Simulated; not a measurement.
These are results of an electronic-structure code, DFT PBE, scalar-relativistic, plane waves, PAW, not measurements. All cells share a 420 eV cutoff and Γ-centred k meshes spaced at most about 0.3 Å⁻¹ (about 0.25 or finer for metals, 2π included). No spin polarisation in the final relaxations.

All energies are static (0 K, no zero-point motion).

Two forms of GaAs3 were relaxed alike.

A.

```xyz
4
Lattice="4.6437 0.0000 0.0000 0.0000 4.6437 0.0000 0.0000 0.0000 3.8100" Properties=species:S:1:pos:R:3 pbc="T T T"
Ga    0.0000    0.0000    2.4476
As    2.3218    0.0000    0.1003
As    0.0000    2.3218    0.1003
As    2.3218    2.3218    1.3653
```

B.

```xyz
4
Lattice="4.2757 0.0000 0.0000 0.0000 4.2757 0.0000 0.0000 0.0000 4.2757" Properties=species:S:1:pos:R:3 pbc="T T T"
Ga    0.0000    0.0000    0.0000
As    0.0000    2.1379    2.1379
As    2.1379    0.0000    2.1379
As    2.1379    2.1379    0.0000
```

Task: Which would you expect to be lower, and how large is the difference?

Result: A is lower, by 86 meV/atom. A has space group P4mm (No. 99), 20.5 Å³/atom and no gap on its mesh; B has the Cu3Au (L1_2) type, space group Pm-3m (No. 221), 19.5 Å³/atom and no gap. Counting As atoms around Ga (those within 1.25 times the shortest such distance or 1.15 times the sum of covalent radii, 1.27 where that leaves under three; a plus sign parts nearer from farther groups; the shortest distance is added where it exceeds 1.18 times the sum of covalent radii), A has Ga 4+4 and B has Ga 12 from 3.0 Å. Even the lower one lies +0.25 eV/atom against the reference forms of the elements (uncorrected), so neither is stable at this level. In A, around Ga lie 4 As at 2.74 Å and 4 As at 3.30 Å; As on a site of symmetry 2mm has 2 As at 2.64 Å and 2 Ga at 2.74 Å; around As on a site of symmetry 4mm lie 4 As at 2.64 Å. In B, Ga is surrounded by 12 As at 3.02 Å; As is surrounded by 4 Ga at 3.02 Å and 8 As at 3.02 Å. Both come from invented guesses. A third cell relaxed alike, in P-31m, lies 185 meV/atom below the lower of the two.

No dispersion correction is applied, so the spacing and binding between layers, chains or molecules are poorly described (P4mm), and this can change margins and order among such cells. Cells relaxed within their symmetry can be saddle points.

Timing: 3 of the runs behind this (PBE cell relaxation; inputs of 4 to 8 atoms) took 52 s to 7 min of wall time each, on one thread of Intel Xeon Platinum 8259CL (Skylake/Cascade Lake). Launch command: `dft run input.yaml --threads 1 --pin off --max-ram 2560MiB --backend cpu --events-out ev --progress --plain --runs-dir out`. The hosts were shared, and the program was a development build.
